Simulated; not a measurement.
Theory: DFT PBE, scalar-relativistic, plane waves, PAW. All cells share a 420 eV cutoff and Γ-centred k meshes spaced at most about 0.3 Å⁻¹ (about 0.25 or finer for metals, 2π included). Collinear spin in cells that started with moments and kept them past the coarse steps, no spin elsewhere.

Temperature and zero-point effects are left out. All come from trial cells, and lower structures may exist.

Task: Order these relaxed structures of WCl2F2 by energy, lowest first, with the energy over the lowest of them.
1.

```xyz
5
Lattice="-1.5229 1.5229 7.6347 1.5229 -1.5229 7.6347 1.5229 1.5229 -7.6347" Properties=species:S:1:pos:R:3 pbc="T T T"
W     0.0000    0.0000    0.0000
Cl    0.0000    0.0000    6.1540
Cl    0.0000    0.0000    9.1153
F     0.0000    1.5229    3.8173
F     1.5229    0.0000    3.8173
```

2.

```xyz
5
Lattice="-2.6800 2.6800 3.0309 2.6800 -2.6800 3.0309 2.6800 2.6800 -3.0309" Properties=species:S:1:pos:R:3 pbc="T T T"
W     0.0000    0.0000    0.0000
Cl    0.0000    2.6800    1.5155
Cl    2.6800    0.0000    1.5155
F     0.0000    0.0000    1.8271
F     0.0000    0.0000    4.2348
```

3.

```xyz
5
Lattice="3.6659 0.0000 0.0000 -1.8329 3.1748 0.0000 0.0000 0.0000 8.0313" Properties=species:S:1:pos:R:3 pbc="T T T"
W     0.0000    0.0000    0.0000
Cl    0.0000    2.1165    5.8358
Cl    1.8329    1.0583    2.1955
F     0.0000    2.1165    0.5019
F     1.8329    1.0583    7.5294
```

4.

```xyz
5
Lattice="-1.6627 1.6627 8.2440 1.6627 -1.6627 8.2440 1.6627 1.6627 -8.2440" Properties=species:S:1:pos:R:3 pbc="T T T"
W     0.0000    0.0000    0.0000
Cl    0.0000    0.0000    2.2837
Cl    0.0000    0.0000   14.2044
F     0.0000    0.0000    7.1920
F     0.0000    0.0000    9.2961
```

Result: 2 (0 meV/atom), 3 (10 meV/atom), 4 (134 meV/atom), 1 (692 meV/atom). Forms: 2 I4/mmm, no spin; 3 P-3m1, moments up to 1.1 μB; 4 I4/mmm, no spin; 1 I4/mmm, moments up to 0.7 μB. Counting Cl or F atoms around W (for each partner element, those within 1.25 times its shortest distance or 1.15 times the sum of covalent radii, where it is the nearest in units of that sum or under 1.3; a plus sign parts groups by distance over the sum of covalent radii): cell 2 has W 2+8; cell 3 has W 6+6; cell 4 has W 2+8; cell 1 has W 8.

For metals, differences of a few meV/atom aren't resolved. Weakly bound directions are ill-defined at this level, which has no dispersion term (P-3m1, I4/mmm at 18.2 Å³/atom, I4/mmm at 14.2 Å³/atom), and this can change margins and order among such cells. These runs have no spin–orbit coupling, which can matter for W. A magnetic state wasn't ruled out in cells without spin, among them I4/mmm at 17.4 Å³/atom, I4/mmm at 18.2 Å³/atom. Another magnetic order may lie lower. Cells relaxed within their symmetry can be saddle points. Some candidate types were left out of the draw beforehand, so a known form may be missing.

Cost: 4 of the runs behind this (PBE cell relaxation; inputs of 5 atoms) took 52 s to 17 min of wall time each, on one thread of Intel Xeon at 2.7 GHz. Launch command: `dft run input.yaml --threads 1 --pin off --max-ram 2560MiB --backend cpu --events-out ev --progress --plain --runs-dir out`. The hosts were shared with other jobs. The program was a development build.
